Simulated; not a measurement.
Run this with the program through its Python package and show what comes out.

The script, `ta3ru_prototypes.py`:
```python
import warnings

import dft as az
import numpy as np
import pandas as pd


def reo3(A, B, a):
    return (
        az.Lattice.cubic(a)
        .space_group(221)
        .atom(A, (0, 0, 0))
        .atom(B, (0.5, 0, 0))
    )


def cu3au(A, B, a):
    return (
        az.Lattice.cubic(a)
        .space_group(221)
        .atom(A, (0, 0, 0))
        .atom(B, (0, 0.5, 0.5))
    )


def fe3al(a_site, b_site, a):
    return (
        az.Lattice.fcc(a)
        .space_group(225)
        .atom(a_site, (0, 0, 0))
        .atom(b_site, (0.5, 0.5, 0.5))
        .atom(b_site, (0.25, 0.25, 0.25))
        .primitive()
    )


def run_phase(name, crystal):
    calc = (
        crystal.calculation()
        .functional("pbesol")
        .accuracy("low")
        .scf(max_iterations=200)
        .basis(460)
        .kpoints(spacing=0.3)
        .occupations("fermi_dirac", width=0.05)
        .stress()
        .band_table()
    )
    calc = calc.relax(force_tolerance=0.01, max_steps=60, cell=True)
    return calc.run(threads=1)

def relaxed_twice(name, crystal):
    # the second pass draws mesh and plane waves anew for the relaxed cell
    first = run_phase(name, crystal)
    again = az.Crystal(lattice=az.Lattice.of(first.lattice.cell_ang))
    for site in first.report["lattice"]["sites"]:
        again = again.atom(site["symbol"], site["position_frac"])
    return run_phase(name, again)


def pressure_gpa(outcome):
    return float(np.trace(outcome.report["stress_gpa"]) / 3)


def volume_per_atom(outcome):
    return abs(np.linalg.det(outcome.lattice.cell_ang)) / len(outcome.lattice.sites)

warnings.simplefilter("ignore", az.DeckWarning)

phases = {}
phases["ReO3"] = reo3("Ru", "Ta", 4.43)
phases["Cu3Au"] = cu3au("Ru", "Ta", 4.05)
phases["Fe3Al"] = fe3al("Ru", "Ta", 6.44)

done = {}
for name, crystal in phases.items():
    try:
        done[name] = relaxed_twice(name, crystal)
    except az.NonConvergedError as error:
        print(name, "did not converge:", str(error)[:120])

energy = {name: o.report["energy_sigma0_ev"] / len(o.lattice.sites) for name, o in done.items()}
lowest = min(energy.values())
rows = [(name, len(o.lattice.sites), 1000 * (energy[name] - lowest), pressure_gpa(o), volume_per_atom(o)) for name, o in done.items()]
rows.sort(key=lambda row: row[2])
print(pd.DataFrame(rows, columns=["phase", "atoms", "dE (meV/atom)", "P (GPa)", "V (A^3/atom)"]).round(4).to_string(index=False))
print("order:", " < ".join(row[0] for row in rows))
```

Running `python ta3ru_prototypes.py` prints:
```text
phase  atoms  dE (meV/atom)  P (GPa)  V (A^3/atom)
Fe3Al      4         0.0000   0.0213       16.3082
Cu3Au      4       334.0751  -0.0021       16.8255
 ReO3      4      2184.3241   0.0304       27.0003
order: Fe3Al < Cu3Au < ReO3
```

The settings weren't tested for convergence. For the metals among these phases the mesh is modest: differences between phases can be off by up to 40 meV an atom. Pressure is positive in compression. Spin-orbit coupling, which matters for elements this heavy, is left out. The cells are built on prototypes, so most aren't the phase found in nature. Rows bear the name of their start, and a relaxation keeps or raises the symmetry. Differences under about 40 meV an atom lie within the error of mesh and functional. The whole script took 65 s on 1 thread of Arm Neoverse V1, with other jobs on the host, peak memory 0.48 GiB.
